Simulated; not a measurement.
Method: DFT PBE, scalar-relativistic, plane waves, PAW. Settings: cutoff 420 eV, Γ-centred meshes spaced at most about 0.3 Å⁻¹, and about 0.25 Å⁻¹ or finer for metals (2π included), Gaussian smearing. No spin polarisation.

Each guess is relaxed in cell and atoms at zero pressure, on a coarse mesh first where it starts far from rest and then on a converged one. The steps can't lower the symmetry of the start, but it can rise. Energies are static (0 K, no zero-point motion).

Two unrelaxed guesses for SiPdPt3:

A.

```yaml
crystal:
  lattice:
    - [4.56433, 0.00000, 0.00000]
    - [0.00000, 4.56433, 0.00000]
    - [0.00000, 0.00000, 4.56433]
  atoms:
    - { symbol: Si, position: [0.50000, 0.50000, 0.50000] }
    - { symbol: Pd, position: [0.00000, 0.00000, 0.00000] }
    - { symbol: Pt, position: [0.00000, 0.50000, 0.50000] }
    - { symbol: Pt, position: [0.50000, 0.00000, 0.50000] }
    - { symbol: Pt, position: [0.50000, 0.50000, 0.00000] }
```

B.

```yaml
crystal:
  lattice:
    - [4.48299, 0.00000, 0.00000]
    - [0.00000, 4.48299, 0.00000]
    - [0.00000, 0.00000, 4.48299]
  atoms:
    - { symbol: Si, position: [0.50000, 0.50000, 0.50000] }
    - { symbol: Pd, position: [0.00000, 0.00000, 0.00000] }
    - { symbol: Pt, position: [0.50000, 0.00000, 0.00000] }
    - { symbol: Pt, position: [0.00000, 0.50000, 0.00000] }
    - { symbol: Pt, position: [0.00000, 0.00000, 0.50000] }
```

Problem. Where do they end, and which end is lower?

Solution. A ends lower, by 1.21 eV/atom. A: Pm-3m at 19.0 Å³/atom → Pm-3m (antiperovskite type) at 18.1 Å³/atom; B: Pm-3m at 18.0 Å³/atom → Pm-3m (antiperovskite type) at 22.4 Å³/atom. Counting Pd or Pt atoms around Si (for each partner element, those within 1.25 times its shortest distance or 1.15 times the sum of covalent radii, where it is the nearest in units of that sum or under 1.3; the shortest distance is added where it is long for a bond), the end of A has Si 6 and the end of B has Si 12 from 3.4 Å. End of A. Conventional cell: a = 4.488 Å. Si is surrounded by 6 Pt at 2.24 Å; around Pd lie 12 Pt at 3.17 Å; Pt has 2 Si at 2.24 Å, 4 Pd at 3.17 Å and 8 Pt at 3.17 Å. End of B. Conventional cell: a = 4.820 Å. Si is surrounded by 12 Pt at 3.41 Å; Pd has 6 Pt at 2.41 Å; Pt has 2 Pd at 2.41 Å, 4 Si at 3.41 Å and 8 Pt at 3.41 Å.

Ends held by symmetry can be saddle points. Even the lowest of the cells shown lies +0.28 eV/atom against the elements. Spin–orbit coupling, which can matter for Pt, is left out. Some candidate types were left out of the draw beforehand, so a known form may be missing.
